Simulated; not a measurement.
The calculation used DFT PBE, scalar-relativistic, plane waves, PAW. Settings: cutoff 420 eV, Γ-centred meshes spaced at most about 0.3 Å⁻¹, and about 0.25 Å⁻¹ or finer for metals (2π included), Gaussian smearing. Spin is collinear.

Temperature and zero-point effects are left out.

Two relaxed structures of Sc₄Te:

A. (parallel moments up to 0.6 μB) Space group Im-3m (No. 229), cubic, a = 6.620 Å. Around Sc lie 2 Te at 2.87 Å and 6 Sc at 3.31 Å; around Te lie 8 Sc at 2.87 Å.

B. (parallel moments up to 0.4 μB) Space group P6/mmm (No. 191), hexagonal, a = 6.030 Å, c = 5.329 Å. Around Sc on a site of symmetry 6/mmm lie 2 Te at 2.66 Å; around Sc on a site of symmetry mmm lie 4 Sc at 3.02 Å and 2 Te at 3.02 Å; around Te lie 2 Sc at 2.66 Å and 6 Sc at 3.02 Å.

Task: Which would you expect to be lower, and how large is the difference?

Result: A is lower, by 263 meV/atom. A has space group Im-3m (No. 229), 29.0 Å³/atom and no gap on its mesh; B has space group P6/mmm (No. 191), 33.6 Å³/atom and no gap. Counting Sc atoms around Te (those within 1.25 times the shortest such distance or 1.15 times the sum of covalent radii; a plus sign parts nearer from farther groups), A has Te 8 and B has Te 2+6. The denser one is the lower, and pressure would at first widen the difference. Even the lower one lies +0.16 eV/atom against the reference forms of the elements (uncorrected), so neither is stable at this level. Both come from invented guesses. The lowest form computed isn't among them: it has space group Pm-3m (No. 221), 30.1 Å³/atom and lies 46 meV/atom below the best shown.

Spin–orbit coupling, which can matter for Te, is left out. The magnetic state reached may not be the lowest. Cells relaxed within their symmetry can be saddle points. Some structure types and database cells were kept out of the candidates from the start, so a known form may be missing.
